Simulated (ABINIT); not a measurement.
The system is ReS2.

```
CELL_PARAMETERS angstrom
4.11344 0.00000 0.00000
0.00000 4.11344 0.00000
0.00000 0.00000 2.94188
ATOMIC_POSITIONS crystal
Re 0.00000 0.00000 0.00000
S 0.50000 0.00000 0.50000
S 0.00000 0.50000 0.50000
```

The cell was built by a generator and needn't be a form met in nature.

```yaml
Program: ABINIT 10.8.3 (patched build)
Task: single point
Functional: PBE
Potentials_or_basis: JTH PAW PBE v2.0
Cutoff: 599 eV
k_mesh: 7 × 7 × 9
Occupations: fermi-dirac, width 0.05 eV
Spin: no spin polarisation
```

On this cell: pressure 0.1 GPa; largest force under 0.003 eV/Å; band gap on the k mesh none (metal or under the smearing width).

The same run follows on a disturbed copy (atoms moved at random, drawn with an rms of 0.05 Å):

```
Re S
1.0
     4.11344    0.00000    0.00000
     0.00000    4.11344    0.00000
     0.00000    0.00000    2.94188
Re S
1 2
Direct
  0.99447 0.00286 0.00844
  0.49531 0.00230 0.49663
  0.99894 0.50950 0.50190
```

What changes?

The energy (extrapolated to zero smearing) moves by -0.7 meV/atom; pressure 0.2 GPa; largest force 0.185 eV/Å; band gap on the k mesh none (metal or under the smearing width).

Forces in eV/Å, atoms in the order of the input:
```
Re  -0.138 -0.123  0.008
S    0.062  0.064 -0.078
S    0.076  0.059  0.071
```

Stress tensor (GPa, compression positive):
```
-0.16  0.01  0.02
 0.01 -0.15 -0.05
 0.02 -0.05  0.84
```

Time and hardware: of two timed runs behind this (PBE single point; inputs of 3 atoms), the shorter took 50 s of wall time and the longer 3.6 min, on one thread of Arm Neoverse V1. Launch command: `abinit run.abi > log 2>&1`. The hosts were shared, so the times are rough.
